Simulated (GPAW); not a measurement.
A calculation with GPAW 26.7.0 of GeSe (cli, structure from a POSCAR):

File POSCAR:

```
GeSe
1.0
    0.0000000000      3.1738300000      3.1738300000
    3.1738300000      0.0000000000      3.1738300000
    3.1738300000      3.1738300000      0.0000000000
Ge Se
1 1
Direct
    0.0000000000      0.0000000000      0.0000000000
    0.7500000000      0.7500000000      0.7500000000
```

Potentials or basis: GPAW PAW data sets (gpaw-data 1.2.1), pw.

Launch:

```console
$ OMP_NUM_THREADS=1 gpaw run POSCAR -p 'mode=PW(600),xc=PBE,kpts={size:(7,7,7),gamma:True},occupations={name:fermi-dirac,width:0.05},nbands=13,convergence={density:1e-05,energy:1e-05},maxiter=150,txt=gpaw.txt' --properties efs -w gs.gpw
```

The cell was built by a generator and needn't be a form met in nature.

**Question.** Write the same calculation in another form: ASE script, structure typed inline.

**Answer.** As run:

Contents of run.py:

```python
from ase import Atoms
from ase.dft.bandgap import bandgap
from ase.io import write
from ase.units import Bohr, GPa
from gpaw import GPAW, PW
from gpaw.elf import elf_from_dft_calculation

atoms = Atoms(['Ge', 'Se'],
              cell=[[0.0, 3.17383, 3.17383],
                    [3.17383, 0.0, 3.17383],
                    [3.17383, 3.17383, 0.0]],
              scaled_positions=[[0.0, 0.0, 0.0],
                                [0.75, 0.75, 0.75]],
              pbc=True)

calc = GPAW(mode=PW(600),
            xc='PBE',
            kpts={'size': (7, 7, 7), 'gamma': True},
            occupations={'name': 'fermi-dirac', 'width': 0.05},
            nbands=13,
            convergence={'density': 1e-05, 'energy': 1e-05},
            maxiter=150,
            txt='gpaw.txt')
atoms.calc = calc
energy = atoms.get_potential_energy()
forces = atoms.get_forces()
stress = atoms.get_stress()
calc.write('gs.gpw')
write('result.traj', atoms)
print(f'Energy: {energy:.6f} eV')
print('Forces (eV/A):')
print(forces.round(4))
print('Stress (GPa):', (stress / GPa).round(3))
print('Fermi level:', round(calc.get_fermi_level(), 4), 'eV')
print(f'Gap: {bandgap(calc)[0]:.4f} eV, direct: {bandgap(calc, direct=True)[0]:.4f} eV')

# fields on the real-space grid
write('density.cube', atoms, data=calc.get_pseudo_density() * Bohr**3)
write('potential.cube', atoms, data=calc.get_electrostatic_potential())
write('elf.cube', atoms, data=elf_from_dft_calculation(calc).data)
```

Potentials or basis: GPAW PAW data sets (gpaw-data 1.2.1), pw.

Run with:

```bash
$ OMP_NUM_THREADS=1 python run.py
```

Both were run:

|  | cli, structure from a POSCAR | ASE script, structure typed inline |
| --- | --- | --- |
| Pressure | -0.1 GPa | -0.1 GPa |
| Band gap on the k mesh | 0.22 eV, indirect (least direct gap 0.87 eV) | 0.22 eV, indirect (least direct gap 0.87 eV) |

Keys that steer only the numerical path or the files written may differ.

Caveat: an odd mesh through Γ misses points on the zone boundary, where band edges often lie.

Run times: of two timed runs behind this (PBE single point; inputs of 2 atoms), the shorter took 12 s of wall time and the longer 13 s, on one thread of Arm Neoverse V1. The hosts were shared with other jobs, which can slow a run.
